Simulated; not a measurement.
The calculation used DFT PBE, scalar-relativistic, plane waves, PAW. Settings: cutoff 420 eV, Γ-centred meshes spaced at most about 0.3 Å⁻¹, and about 0.25 Å⁻¹ or finer for metals (2π included), Gaussian smearing. No spin polarisation.

All energies are static (0 K, no zero-point motion).

Two forms of Li4Zr3O were relaxed alike.

A.

Space group P4/mmm (No. 123). a = 3.252 Å, b = 3.252 Å, c = 12.347 Å, α = 90.00°, β = 90.00°, γ = 90.00°
| atom | site | symmetry | x | y | z |
| --- | --- | --- | --- | --- | --- |
| Li | 4i | 2mm. | 0.0000 | 0.5000 | 0.9072 |
| Zr | 2h | 4mm | 0.5000 | 0.5000 | 0.3262 |
| Zr | 1b | 4/mmm | 0.0000 | 0.0000 | 0.5000 |
| O | 1a | 4/mmm | 0.0000 | 0.0000 | 0.0000 |

B.

Space group I4/mmm (No. 139). a = 3.170 Å, b = 3.170 Å, c = 29.690 Å, α = 90.00°, β = 90.00°, γ = 90.00°
```json
{"atom": "Li", "site": "4e", "symmetry": "4mm", "x": "0.5000", "y": "0.5000", "z": "0.3457"}
{"atom": "Li", "site": "4e", "symmetry": "4mm", "x": "0.0000", "y": "0.0000", "z": "0.2835"}
{"atom": "Zr", "site": "4e", "symmetry": "4mm", "x": "0.5000", "y": "0.5000", "z": "0.0776"}
{"atom": "Zr", "site": "2a", "symmetry": "4/mmm", "x": "0.0000", "y": "0.0000", "z": "0.0000"}
{"atom": "O", "site": "2b", "symmetry": "4/mmm", "x": "0.5000", "y": "0.5000", "z": "0.0000"}
```

Question: Which is lower in energy, and by how much?

Answer: B is lower, by 104 meV/atom. A has space group P4/mmm (No. 123), 16.3 Å³/atom and no gap on its mesh; B has space group I4/mmm (No. 139), 18.6 Å³/atom and no gap. Counting Li or Zr atoms around O (for each partner element, those within 1.25 times its shortest distance or 1.15 times the sum of covalent radii, where it is the nearest in units of that sum or under 1.3), A has O 8 and B has O 6. The lower one is the more open, so pressure narrows the difference. Both come from invented guesses.

Cells relaxed within their symmetry can be saddle points.
